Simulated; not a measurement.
TePt: levels along high-symmetry lines

```
CELL_PARAMETERS angstrom
0.00000 3.01563 3.01563
3.01563 0.00000 3.01563
3.01563 3.01563 0.00000
ATOMIC_POSITIONS crystal
Pt 0.00000 0.00000 0.00000
Te 0.25000 0.25000 0.25000
```

Atom numbers follow the list: Pt1, Te2.

Conventional cell: a = 6.031 Å, b = 6.031 Å, c = 6.031 Å, α = 90.00°, β = 90.00°, γ = 90.00°. Pt (atom 1) has 4 Te at 2.61 Å as nearest neighbours. Te (atom 2) has 4 Pt at 2.61 Å as nearest neighbours.

The structure comes from a relaxation in the same program, started in the zincblende type, and has space group F-43m. Whether it is a known phase or the ground state wasn't checked.

No spin–orbit coupling, which matters for the heavy atoms here.

Theory: DFT, PBE, all-electron LAPW, scalar-relativistic.

Settings: a Γ-centred 9×9×9 k mesh, Fermi–Dirac smearing of 0.05 eV, basis error target 0.5 meV/atom, no spin polarisation.

Points in fractions of the reciprocal vectors of this cell: Γ (0, 0, 0), X (-0.5, -0.5, 0), U (-0.375, -0.375, 0.25), K (-0.375, 0, 0.375), L (0, 0, 0.5), W (-0.5, -0.25, 0.25). The path joins them by straight lines in the order Γ–X–U–K–Γ–L–W–X; legs that retrace an earlier one aren't tabulated. Energies are in eV from the Fermi level.

List the levels at K between -20 and 8 eV.

-11.69, -5.64, -4.44, -4.18, -3.15, -2.78, -2.18, -1.49, -0.55, 4.31, 5.80.

List the levels at W between -20 and 8 eV.

-11.67, -5.34, -4.98, -3.97, -2.98, -2.60, -2.39, -1.88, -0.63, 5.63, 6.17, 7.06, 7.51.

List the levels at Γ between -20 and 8 eV.

-12.83, -4.91 (×3), -2.85 (×2), 1.70, 2.52 (×3), 5.64 (×3).

What is the band gap?

none: bands cross the Fermi level, a metal.

Cost: the run behind this (2 atoms in its input) needed 55 s of wall time on one thread (processor not recorded). The program was a development build.
